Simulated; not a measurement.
# Property card for Ti$_{3}$B$_{4}$

Level of theory: DFT PBE, scalar-relativistic, plane waves, PAW.

Settings: cutoff 420 eV, Γ-centred mesh 8×8×14 on the computed 7-atom cell, Gaussian smearing of 0.10 eV; no spin polarisation.

The structure is relaxed at this level of theory with its symmetry kept, and needn't be the ground state of this composition.

```
Ti B
1.0
     2.61991   -4.76616    0.00000
     2.61991    4.76616    0.00000
     0.00000    0.00000    2.84044
Ti B
3 4
Direct
  0.50000 0.00000 0.50000
  0.00000 0.50000 0.50000
  0.00000 0.00000 0.00000
  0.66398 0.66398 0.50000
  0.33602 0.33602 0.50000
  0.40438 0.59562 0.00000
  0.59562 0.40438 0.00000
```

Q: Formation energy from the elements' standard states (uncorrected)?

A: -0.281 eV/atom.

Q: Kohn–Sham band gap?

A: none (metal).

Q: Density of states at the Fermi level?

A: 3.0 states/eV per cell.

Q: Orbital (Löwdin) character within 0.5 eV of the Fermi level?

A: Ti 3d 82 %, B 2p 11 %.

Q: Bader charge by site (e)?

A: Ti (2 in the cell) 0.92, Ti (1 in the cell) 1.11, B (2 in the cell) -0.80, B (2 in the cell) -0.68.

The cell was found from a structure generator's guess, not taken from experiment. Löwdin shares on free-atom orbitals overweight diffuse shells.

Wall times with 7 atoms in the input, where recorded: PBE cell relaxation, 43 s; PBE single point, 71 s. They ran on one thread of Intel Xeon 6975P-C (Granite Rapids). The times give a sense of scale, and aren't a controlled comparison. The hosts were shared, and the program was a development build.
